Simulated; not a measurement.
**AgRhO2 (delafossite (3R) type): testing the settings of optics runs**

Which of these optics inputs for AgRhO2 (delafossite (3R) type) end well? Each is run as it stands.

Method: plane waves, PAW; the settings change from run to run, as each input shows.

## Step 1: The system as given

The structure is trigonal, space group R-3m (No. 166). Conventional cell: a = 3.074 Å, b = 3.074 Å, c = 18.686 Å, α = 90.00°, β = 90.00°, γ = 120.00°. Ag (site symmetry -3m) is surrounded by 2 O at 2.10 Å. Around Rh (site symmetry -3m) lie 6 O at 2.04 Å. O (site symmetry 3m) is surrounded by 3 Rh at 2.04 Å and 1 Ag at 2.10 Å.

As a file:

```xyz
4
Lattice="1.5372 0.8875 6.2287 -1.5372 0.8875 6.2287 0.0000 -1.7750 6.2287" Properties=species:S:1:pos:R:3 pbc="T T T"
Ag    0.0000    0.0000    0.0000
Rh    0.0000    0.0000    9.3431
O     0.0000    0.0000    2.1037
O     0.0000    0.0000   16.5825
```

The cell was relaxed beforehand with r2SCAN; those runs aren't shown. No spin polarisation is used; should the compound be magnetic, its bands and low-energy spectrum would differ.

For scale, an earlier run with the standard settings (PBE, 8×8×8, gaussian width 0.1 eV, scissors 0 eV) gave ε∞ 13.55 (xx, yy), 15.34 (zz); tallest peak of ε₂: 13.0 at 1.95 eV.

## Step 2: Run 1

Input file input.yaml:

```yaml
crystal:
  lattice:
    - [1.5372360577, 0.8875236517, 6.2287421687]
    - [-1.5372360577, 0.8875236517, 6.2287421687]
    - [0.0, -1.7750473035, 6.2287421687]
  atoms:
    - { symbol: Ag, position: [0.0, 0.0, 0.0] }
    - { symbol: Rh, position: [0.5, 0.5, 0.5] }
    - { symbol: O, position: [0.112579409, 0.112579409, 0.112579409] }
    - { symbol: O, position: [0.887420591, 0.887420591, 0.887420591] }
kpoints:
  mp_grid: { grid: [1, 1, 1] }
hamiltonian:
  xc: lda
scf:
  occupations: { method: fixed }
output:
  optics:
    e_range: [0, 6]
    de: 0.1
    sigma: 0.05
    scissors: 0
    scheme: fermi_dirac
    bands: scf
```

The run is started by

```
$ dft run input.yaml --threads 4 --pin off --max-ram 3686MiB --backend cpu --events-out ev --progress --plain --runs-dir out
```

What it wrote:

```text
Warning: RAYON_NUM_THREADS=4 ignored (pool sized by the plan → 4); use --threads N
basis.fft_grid_basis auto: the FFT boxes are laid along the combinations [[1, 0, -1], [0, 1, -1], [0, 0, 1]] of the cell's own vectors, 3.074, 3.074 and 6.477 Å long. The dense box has 24×24×45 points. Along the cell's own vectors, as sized, it would have 45×45×45, 3.52 times as many. Of the 12 symmetry operations that the crystal satisfies within crystal.symmetry.tolerance (time reversal apart; of a slab, those that keep its plane) the dense box along the cell's own vectors carries 12, and the one as laid loses 8 of those. basis.fft_grid_basis: typed keeps the cell's own vectors: state it where this run's energies or levels are differenced outside the engine with another run's, or held beside a run that keeps those vectors.
Engine: dft, aarch64-unknown-linux-gnu
Pseudopotentials: kind: paw
Pseudopotential: Ag, paw, valence charge 19, recommended cutoff 420 eV (normal), Ag.paw
Pseudopotential: Rh, paw, valence charge 17, recommended cutoff 420 eV (normal), Rh.paw
Pseudopotential: O, paw, valence charge 6, recommended cutoff 420 eV (normal), O.paw
Functional definition: SPW92
  exchange = slater_x
  correlation = pw_c
Crystal: 4 atoms, lattice volume = 50.988 Å³
Basis set: ecut = 420 eV, 981 PW (Γ), FFT grids on a1−a3, a2−a3, a3
Bands: 29, of which v1, the nominal top of the filled ones, is band 24 counted from 1 (23 counted from 0)
Symmetry: 12 space group operations
Space group: R-3m (ITA 166), of the structure as read, at distance tolerance 3.7e-5 Å
k-points: 1
Non-local potential: Ag, projectors of the file, l = 0: 3, l = 1: 2, l = 2: 2, l = 3: 1
Non-local potential: Rh, projectors of the file, l = 0: 3, l = 1: 2, l = 2: 2, l = 3: 1
Non-local potential: O, projectors of the file, l = 0: 2, l = 1: 2, l = 2: 1
PAW form: soft (Blöchl's): semilocal exchange-correlation on the pseudo side does not see the compensation charge
PAW frozen core: Ag, regenerated for the run's functional, and the local potential with it (the file was generated under x = pbe(κ = 0.804, μ = 0.2195149727645171), c = pbe(β = 0.06672455060314922))
PAW frozen core: Rh, regenerated for the run's functional, and the local potential with it (the file was generated under x = pbe(κ = 0.804, μ = 0.2195149727645171), c = pbe(β = 0.06672455060314922))
PAW frozen core: O, regenerated for the run's functional, and the local potential with it (the file was generated under x = pbe(κ = 0.804, μ = 0.2195149727645171), c = pbe(β = 0.06672455060314922))
PAW one-centre angular grid: Ag, 590 points (default); XC on 64 Gauss nodes
PAW one-centre angular grid: Rh, 590 points (default); XC on 64 Gauss nodes
PAW one-centre angular grid: O, 110 points (default); XC on 64 Gauss nodes
Initial density: superposition of atomic densities (neutral atoms: chi_scale 0, normalization atom), corrected by the library's trained network
Initial wavefunctions: pseudopotential atomic-orbital guess
Functional: x = slater, c = lda
SCF iter   1: F=—  HF=-14849.010932 eV  |F-HF|=—  |Δ(HF+E_count)|=         —  Δρ=9.59e-2  dr2=3.02e0  ethr=1.77e-3  ⟨swp⟩=4.0  Hψ=102  notcnv=0  defer=2
preconditioner: auto → none  [insulator: Δε(μ)=2.457 eV  Ē_g=9.827 eV  n_scr=16 (ndim 8)  ℏωp=29.4 eV  f_vac=0.029  ε∞_Penn≈10.0]
SCF iter   2: F=—  HF=-14848.753994 eV  |F-HF|=—  |Δ(HF+E_count)|=   2.57e-1  Δρ=7.32e-2  dr2=4.91e0  ethr=1.77e-3  ⟨swp⟩=3.0  Hψ=72  notcnv=0  defer=2
SCF iter   3: F=—  HF=-14848.362553 eV  |F-HF|=—  |Δ(HF+E_count)|=   3.91e-1  Δρ=5.44e-2  dr2=2.43e0  ethr=1.77e-3  ⟨swp⟩=2.0  Hψ=51  notcnv=0  defer=2
SCF iter   4: F=—  HF=-14848.099344 eV  |F-HF|=—  |Δ(HF+E_count)|=   2.63e-1  Δρ=2.31e-2  dr2=2.61e-1  ethr=1.77e-3  ⟨swp⟩=2.0  Hψ=40  notcnv=0  defer=2
SCF iter   5: F=—  HF=-14848.050557 eV  |F-HF|=—  |Δ(HF+E_count)|=   4.88e-2  Δρ=8.46e-3  dr2=2.02e-2  ethr=5.43e-4  ⟨swp⟩=2.0  Hψ=40  notcnv=0  defer=2
SCF iter   6: F=—  HF=-14848.046985 eV  |F-HF|=—  |Δ(HF+E_count)|=   3.57e-3  Δρ=2.17e-3  dr2=1.20e-3  ethr=4.21e-5  ⟨swp⟩=2.0  Hψ=31  notcnv=0  defer=2
SCF iter   7: F=—  HF=-14848.046956 eV  |F-HF|=—  |Δ(HF+E_count)|=   2.90e-5  Δρ=6.73e-4  dr2=1.04e-4  ethr=2.50e-6  ⟨swp⟩=2.0  Hψ=32  notcnv=0  defer=2
SCF iter   8: F=—  HF=-14848.046973 eV  |F-HF|=—  |Δ(HF+E_count)|=   1.69e-5  Δρ=1.06e-4  dr2=3.71e-6  ethr=2.16e-7  ⟨swp⟩=2.0  Hψ=38  notcnv=0  defer=1
SCF iter   9: F=—  HF=-14848.046935 eV  |F-HF|=—  |Δ(HF+E_count)|=   3.77e-5  Δρ=2.28e-5  dr2=1.22e-7  ethr=7.74e-9  ⟨swp⟩=2.0  Hψ=50  notcnv=0  defer=1
SCF iter  10: F=—  HF=-14848.046935 eV  |F-HF|=—  |Δ(HF+E_count)|=   7.94e-9  Δρ=8.74e-6  dr2=2.65e-8  ethr=2.55e-10  ⟨swp⟩=2.0  Hψ=29  notcnv=0  defer=1
SCF iter  11: F=—  HF=-14848.046935 eV  |F-HF|=—  |Δ(HF+E_count)|=   3.34e-9  Δρ=1.89e-6  dr2=1.34e-9  ethr=5.53e-11  ⟨swp⟩=2.0  Hψ=29  notcnv=0  defer=1
SCF iter  12: F=—  HF=-14848.046935 eV  |F-HF|=—  |Δ(HF+E_count)|=  3.17e-10  Δρ=3.33e-7  dr2=2.69e-11  ethr=2.80e-12  ⟨swp⟩=2.0  Hψ=31  notcnv=0  defer=1
SCF iter  13: F=—  HF=-14848.046935 eV  |F-HF|=—  |Δ(HF+E_count)|=  5.46e-12  Δρ=3.64e-7  dr2=7.22e-11  ethr=1.00e-12  ⟨swp⟩=8.0  Hψ=95  notcnv=0
SCF iter  14: F=-14848.046935 eV  HF=-14848.046935 eV  |F-HF|=0.00e0  |Δ(HF+E_count)|=  1.09e-11  Δρ=4.51e-8  dr2=6.06e-13  ethr=1.00e-12  ⟨swp⟩=2.0  Hψ=62  notcnv=0
SCF 1 converged in 14 iterations: F = -14848.046935 eV  dr2 = 6.06e-13
Optics k sum: 0 of 1 k-points
[...]
SCF converged after 14 iterations
Free energy (F): -14848.046935 eV
Harris-Foulkes:  -14848.046935 eV  (|F-HF|=0.00e0)
Internal energy: -14848.046935 eV  (E = F + TS)
E sigma→0 (E₀):  -14848.046935 eV
Fermi energy:    11.857105 eV
--- Per-component energies (eV) ---
  E_band       = -512.814934
  E_kinetic    = 1442.437949
  E_local      = -5246.569255  (includes V_loc(G=0)·N_el)
  E_nonlocal   = 545.498215
  E_hartree    = 2100.323221
  E_xc         = -546.139738
  E_vxc        = -695.114256  (∫ρ·V_xc dr)
  E_paw        = -7527.015480  (= ΣΔE_a)
  E_vpaw       = -759.720429  (= ΣTr[D̂ρ^β])
  E_aug_tail   = 0.006388  (compensation charges beyond the density's cutoff)
  E_ewald      = -5618.129367
  E_core_change = 1.541133  (= ΣΔE_core)
  E_smearing   = -0.000000  (= −TS)
  E_closure    = 0.000000  (closes the sum)
  Σ components = -14848.046935   (vs F -14848.046935, Δ=0.00e0)
--- Band table (eV) ---
  k-point 0: bands = ["-77.7433", "-66.0795", "-41.7125", "-40.9826", "-40.9826", "-34.1964", "-34.1964", "-33.5690", "-7.2883", "-5.8437", "4.4504", "5.6587", "5.6587", "8.5714", "8.6574", "9.4173", "9.4173", "10.1289", "10.1289", "10.2629", "10.2629", "10.8576", "10.8576", "11.8571", "14.0338", "15.2531", "15.2531", "18.3566", "20.2485"]
```

It took 3.1 s on 4 threads of Arm Neoverse V1, shared host; peak memory 0.52 GiB.

optics.tsv begins:

```
# eps_inf(xx yy zz) = 11.077435 11.077435 9.842812
# eps_inf_bands = summed_by_request
# eps_inf_summed_bands(xx yy zz) = 11.077435 11.077435 9.842812
# eps2_relative_error = 0.2680
# eps_inf_relative_error = 0.0947
# f_sum_n_eff(xx yy zz) = 8.504159 8.504159 8.646647 of n_electrons = 48.000000
# n_bands = 29
# valid_up_to_ev = 7.774165
# least_direct_gap_ev = 2.176680e0 at k(fractional) = 0.000000 0.000000 0.000000, k_point = 0, channel = 0, bands = 23 24 (counted from 0)
```

The dielectric function from optics.tsv (yy equals xx), one row in 2 (narrow peaks fall between the rows):

```csv
E (eV),ε₂ xx,ε₂ zz,ε₁ xx,ε₁ zz
0.10,0.00,0.00,11.10,9.87
0.30,0.00,0.00,11.33,10.09
0.50,0.11,0.11,11.93,10.65
0.70,0.69,0.62,12.81,11.56
0.90,2.10,2.51,13.81,12.76
1.10,4.14,4.56,12.99,10.70
1.30,4.07,3.56,12.48,9.97
1.50,5.15,3.73,13.69,11.41
1.70,8.37,6.55,12.95,11.39
1.90,9.61,7.51,10.71,10.35
2.10,10.07,10.13,8.01,9.70
2.30,8.04,10.70,6.44,4.32
2.50,7.39,7.42,7.84,3.13
2.70,9.33,6.01,7.72,3.51
2.90,9.84,5.69,5.89,4.12
3.10,9.82,5.70,4.60,4.16
3.30,9.82,5.87,3.28,4.34
3.50,8.02,5.94,1.21,3.88
3.70,6.15,6.22,1.87,3.71
3.90,5.77,5.74,2.58,2.55
4.10,5.05,4.37,3.44,3.92
4.30,5.96,6.74,5.30,5.43
4.50,9.00,10.55,5.31,3.39
4.70,10.23,7.20,1.63,-1.70
4.90,7.96,4.79,0.09,-0.39
5.10,6.98,4.37,0.16,0.07
5.30,6.51,3.66,0.24,0.61
5.50,5.93,3.68,0.38,0.88
5.70,6.14,3.06,0.80,1.54
5.90,6.64,3.84,0.60,2.36
```

Tallest peaks of ε₂ (mean of the periodic axes): 10.1 at 2.10 eV, 8.5 at 3.30 eV, 10.2 at 4.60 eV. The program's own estimate of the error of ε₂ is over 5 %, so the mesh doesn't settle this spectrum.

What is wrong: The run ends without an error, but its result can't be used. The mesh is a single k point. To mend it, use a mesh like that of the sound run.

## Step 3: Run 2

input.yaml: that of step 2 with these lines changed.

```diff
@@ -11,5 +11,5 @@
 kpoints:
-  mp_grid: { grid: [1, 1, 1] }
+  mp_grid: { grid: [6, 6, 6] }
 hamiltonian:
-  xc: lda
+  xc: pbe
 scf:
@@ -18,7 +18,8 @@
   optics:
-    e_range: [0, 6]
-    de: 0.1
-    sigma: 0.05
+    e_range: [0, 10]
+    de: 0.05
+    sigma: 0.15
     scissors: 0
     scheme: fermi_dirac
-    bands: scf
+    bands: { spectra_wanted_up_to: 10 }
+    kdotp_interpolation: "off"
```

The run is started by

```
$ dft run input.yaml --threads 4 --pin off --max-ram 3686MiB --backend cpu --events-out ev --progress --plain --runs-dir out
```

What it wrote:

```text
Warning: RAYON_NUM_THREADS=4 ignored (pool sized by the plan → 4); use --threads N
basis.fft_grid_basis auto: the FFT boxes are laid along the combinations [[1, 0, -1], [0, 1, -1], [0, 0, 1]] of the cell's own vectors, 3.074, 3.074 and 6.477 Å long. The dense box has 24×24×45 points. Along the cell's own vectors, as sized, it would have 45×45×45, 3.52 times as many. Of the 12 symmetry operations that the crystal satisfies within crystal.symmetry.tolerance (time reversal apart; of a slab, those that keep its plane) the dense box along the cell's own vectors carries 12, and the one as laid loses 8 of those. basis.fft_grid_basis: typed keeps the cell's own vectors: state it where this run's energies or levels are differenced outside the engine with another run's, or held beside a run that keeps those vectors.
[... 5 set-up lines as earlier in the session ...]
Functional definition: PBE
  parameter kappa = 0.804
  parameter beta = 0.06672455060314922
  exchange = pbe_x(kappa = kappa, mu = beta*pi^2/3)
  correlation = pbe_c(beta = beta)
Crystal: 4 atoms, lattice volume = 50.988 Å³
Basis set: ecut = 420 eV, 981 PW (Γ), FFT grids on a1−a3, a2−a3, a3
Bands: 29, of which v1, the nominal top of the filled ones, is band 24 counted from 1 (23 counted from 0)
[... 2 set-up lines as earlier in the session ...]
k-points: 32 of 216
[... 9 set-up lines as earlier in the session ...]
Functional: x = pbe(κ = 0.804, μ = 0.2195149727645171), c = pbe(β = 0.06672455060314922)
SCF iter   1: F=—  HF=-15125.518944 eV  |F-HF|=—  |Δ(HF+E_count)|=         —  Δρ=2.96e-3  dr2=2.95e-3  ethr=1.77e-3  ⟨swp⟩=4.2  Hψ=3170  notcnv=0  defer=79
preconditioner: auto → none  [insulator: Δε(μ)=0.589 eV  Ē_g=10.337 eV  n_scr=16 (ndim 8)  ℏωp=29.4 eV  f_vac=0.029  ε∞_Penn≈9.1]
SCF iter   2: F=—  HF=-15125.521666 eV  |F-HF|=—  |Δ(HF+E_count)|=   2.72e-3  Δρ=3.43e-3  dr2=6.83e-3  ethr=6.15e-6  ⟨swp⟩=2.0  Hψ=1860  notcnv=0  defer=92
SCF iter   3: F=—  HF=-15125.520628 eV  |F-HF|=—  |Δ(HF+E_count)|=   1.04e-3  Δρ=1.03e-3  dr2=2.17e-4  ethr=6.15e-6  ⟨swp⟩=2.1  Hψ=1423  notcnv=0  defer=92
SCF iter   4: F=—  HF=-15125.520781 eV  |F-HF|=—  |Δ(HF+E_count)|=   1.53e-4  Δρ=5.10e-4  dr2=1.66e-4  ethr=4.52e-7  ⟨swp⟩=2.0  Hψ=1381  notcnv=0  defer=84
SCF iter   5: F=—  HF=-15125.520751 eV  |F-HF|=—  |Δ(HF+E_count)|=   3.02e-5  Δρ=7.91e-5  dr2=1.26e-6  ethr=3.46e-7  ⟨swp⟩=2.0  Hψ=1210  notcnv=0  defer=33
SCF iter   6: F=—  HF=-15125.520748 eV  |F-HF|=—  |Δ(HF+E_count)|=   3.22e-6  Δρ=3.15e-5  dr2=1.48e-7  ethr=2.62e-9  ⟨swp⟩=2.1  Hψ=1393  notcnv=0  defer=32
SCF iter   7: F=—  HF=-15125.520748 eV  |F-HF|=—  |Δ(HF+E_count)|=   2.57e-7  Δρ=7.52e-6  dr2=1.82e-8  ethr=3.08e-10  ⟨swp⟩=2.1  Hψ=1446  notcnv=0  defer=32
SCF iter   8: F=—  HF=-15125.520748 eV  |F-HF|=—  |Δ(HF+E_count)|=   1.18e-8  Δρ=2.87e-6  dr2=1.54e-9  ethr=3.79e-11  ⟨swp⟩=2.0  Hψ=1342  notcnv=0  defer=32
SCF iter   9: F=—  HF=-15125.520748 eV  |F-HF|=—  |Δ(HF+E_count)|=   2.02e-9  Δρ=4.16e-7  dr2=3.90e-11  ethr=3.20e-12  ⟨swp⟩=2.0  Hψ=1377  notcnv=0  defer=32
SCF iter  10: F=-15125.520748 eV  HF=-15125.520748 eV  |F-HF|=1.82e-12  |Δ(HF+E_count)|=  6.91e-11  Δρ=7.78e-8  dr2=8.88e-13  ethr=1.00e-12  ⟨swp⟩=8.5  Hψ=2977  notcnv=0
SCF 1 converged in 10 iterations: F = -15125.520748 eV  dr2 = 8.88e-13
NSCF: frozen V_eff on 32 k-points
NSCF: frozen V_eff on 1 k-points
NSCF: frozen V_eff on 1 k-points
NSCF: frozen V_eff on 1 k-points
SCF converged after 10 iterations
Free energy (F): -15125.520748 eV
Harris-Foulkes:  -15125.520748 eV  (|F-HF|=1.82e-12)
Internal energy: -15125.520748 eV  (E = F + TS)
E sigma→0 (E₀):  -15125.520748 eV
Fermi energy:    13.368641 eV
--- Per-component energies (eV) ---
  E_band       = -488.203934
  E_kinetic    = 1448.286154
  E_local      = -5247.024885  (includes V_loc(G=0)·N_el)
  E_nonlocal   = 533.717982
  E_hartree    = 2114.759255
  E_xc         = -551.494065
  E_vxc        = -698.006873  (∫ρ·V_xc dr)
  E_paw        = -7805.642212  (= ΣΔE_a)
  E_vpaw       = -754.701193  (= ΣTr[D̂ρ^β])
  E_aug_tail   = 0.006391  (compensation charges beyond the density's cutoff)
  E_ewald      = -5618.129367
  E_smearing   = -0.000000  (= −TS)
  E_closure    = -0.000000  (closes the sum)
  Σ components = -15125.520748   (vs F -15125.520748, Δ=0.00e0)
--- Band table (eV; the first three rows and the last of 32) ---
  k-point 0: bands = ["-78.0803", "-65.2079", "-41.6136", "-41.5210", "-41.5210", "-33.0982", "-33.0982", "-33.0104", "-6.5296", "-5.1044", "5.4431", "6.7390", "6.7390", "8.2203", "9.4017", "9.4017", "9.4878", "10.1245", "10.1245", "10.4834", "10.4834", "11.7522", "11.7522", "12.3958", "14.7929", "16.3588", "16.3588", "19.0751", "20.9947"]
  k-point 1: bands = ["-78.0792", "-65.2044", "-41.6120", "-41.5355", "-41.5247", "-33.1420", "-33.1081", "-33.0030", "-6.2845", "-5.2063", "5.7824", "6.5734", "6.9765", "8.5094", "9.0951", "9.4320", "9.5955", "9.7518", "9.8340", "10.1103", "10.2424", "12.1448", "12.4483", "12.5591", "15.0545", "15.7119", "16.1862", "20.1095", "21.6881"]
  k-point 2: bands = ["-78.0770", "-65.1973", "-41.6089", "-41.5646", "-41.5323", "-33.2288", "-33.1280", "-32.9881", "-5.7930", "-5.3785", "6.3597", "6.6273", "7.3840", "7.5882", "8.6517", "8.9977", "9.0021", "10.2216", "10.2683", "10.4381", "10.8226", "12.2880", "12.8336", "12.9675", "15.0983", "15.6004", "16.0524", "21.5417", "21.9343"]
  k-point 31: bands = ["-78.0803", "-65.2080", "-41.6136", "-41.5210", "-41.5210", "-33.0982", "-33.0982", "-33.0105", "-6.4324", "-5.2483", "6.3814", "6.8172", "6.8172", "7.6627", "8.3320", "9.4029", "9.4029", "9.4158", "9.4158", "11.2568", "11.2568", "11.7313", "11.7313", "13.3289", "15.5356", "16.2030", "16.2030", "17.5817", "21.8657"]
```

Wall time 11 s (4 threads of Arm Neoverse V1, shared host); peak memory 0.42 GiB.

From the head of optics.tsv:

```
# eps_inf(xx yy zz) = 14.382187 14.382187 15.708337
# eps_inf_bands = all
# eps_inf_summed_bands(xx yy zz) = 13.986245 13.986245 15.313630
# eps_inf_completed(xx yy zz) = 14.382187 14.382187 15.708337
# eps_inf_relative_error = 0.0114
# f_sum_n_eff(xx yy zz) = 18.046629 18.046629 18.051975 of n_electrons = 48.000000
# n_bands = 39
# n_bands_set_by = photon_energy
# valid_up_to_ev = 19.094889
# least_direct_gap_ev = 8.219256e-1 at k(fractional) = 0.000000 0.333333 0.333333, k_point = 9, channel = 0, bands = 23 24 (counted from 0)
```

The dielectric function from optics.tsv (yy equals xx), one row in 13 (narrow peaks fall between the rows):

```csv
E (eV),ε₂ xx,ε₂ zz,ε₁ xx,ε₁ zz
0.00,0.00,0.00,13.99,15.31
0.65,2.16,4.19,15.47,17.81
1.30,5.84,11.57,15.65,14.62
1.95,10.35,11.20,10.38,4.10
2.60,8.55,4.76,9.35,3.22
3.25,11.43,4.96,8.22,4.46
3.90,11.76,5.23,-1.69,5.01
4.55,5.73,5.02,2.14,3.89
5.20,8.35,8.41,1.10,5.35
5.85,5.40,6.97,-0.86,-0.95
6.50,5.05,4.78,0.30,0.87
7.15,4.84,4.82,-1.96,-0.37
7.80,2.37,3.12,-1.76,-0.51
8.45,1.78,3.24,-0.43,0.08
9.10,1.44,2.10,0.11,-0.37
9.75,1.68,2.12,0.53,0.08
```

Tallest peaks of ε₂ (mean of the periodic axes): 10.9 at 1.85 eV, 11.5 at 3.65 eV, 8.7 at 5.35 eV.

[end of part 1 of 2]
